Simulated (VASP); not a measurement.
# AgCl: relaxation of the cell

AgCl, Fm-3m (no. 225), 2 atoms in the cell. PBE; PAW potentials Ag_sv_GW, Cl_GW (PBE set).

What the run is for: choice of potentials; Relaxation passes: 2.

## Input

INCAR.step1:
```
SYSTEM = AgCl
ALGO = Normal
EDIFF = 1E-7
EDIFFG = -0.005
EFERMI = MIDGAP
ENCUT = 540
GGA = PE
GGA_COMPAT = .False.
IBRION = 2
ISIF = 3
ISMEAR = 0
LASPH = .True.
LCHARG = .False.
LREAL = .False.
LWAVE = .False.
NELM = 120
NELMIN = 4
NSW = 60
PREC = Accurate
SIGMA = 0.03
```

INCAR.step3, as INCAR.step1 but for:
```
- EDIFFG = -0.005
- IBRION = 2
- ISIF = 3
- NELMIN = 4
- NSW = 60
+ ISIF = 2
```

KPOINTS:
```
k-points
0
Gamma
  7 7 7
```

POSCAR.step1:
```
AgCl
1.0
    0.0000000000      2.7350000000      2.7350000000
    2.7350000000      0.0000000000      2.7350000000
    2.7350000000      2.7350000000      0.0000000000
Ag Cl
1 1
Direct
    0.0000000000      0.0000000000      0.0000000000
    0.5000000000      0.5000000000      0.5000000000
```

Commands (each step's output is kept before the next begins):
```
cat potpaw_PBE.64/Ag_sv_GW/POTCAR potpaw_PBE.64/Cl_GW/POTCAR > POTCAR
cp INCAR.step1 INCAR
cp POSCAR.step1 POSCAR
mpirun -np 1 vasp_std > vasp.out
cp CONTCAR POSCAR
mpirun -np 1 vasp_std > vasp.out
cp CONTCAR POSCAR
cp INCAR.step3 INCAR
mpirun -np 1 vasp_std > vasp.out
```

## Result

- Volume (A^3): 43.135
- Pressure left (GPa): 0.02
- Ionic steps: 5
- SCF steps in all: 76

Ionic steps (each pass sets up its plane waves anew for its first cell):

| Pass | Step | Energy (eV) | Volume (A^3/atom) | Pressure (GPa) | SCF steps |
|---|---|---|---|---|---|
| 1 | 1 | -3.29760 | 20.4584 | 2.84 | 15 |
| 1 | 2 | -3.31479 | 21.5519 | -0.17 | 13 |
| 1 | 3 | -3.31486 | 21.4800 | 0.00 | 9 |
| 2 | 4 | -3.33031 | 21.4800 | 0.21 | 15 |
| 2 | 5 | -3.33043 | 21.5677 | 0.01 | 9 |

The volume after each pass is 21.4800, 21.5677 A^3/atom.

VASP 6.6.1 took 135 s on 1 core (AMD EPYC 9R45 (Zen 5)), a shared host.
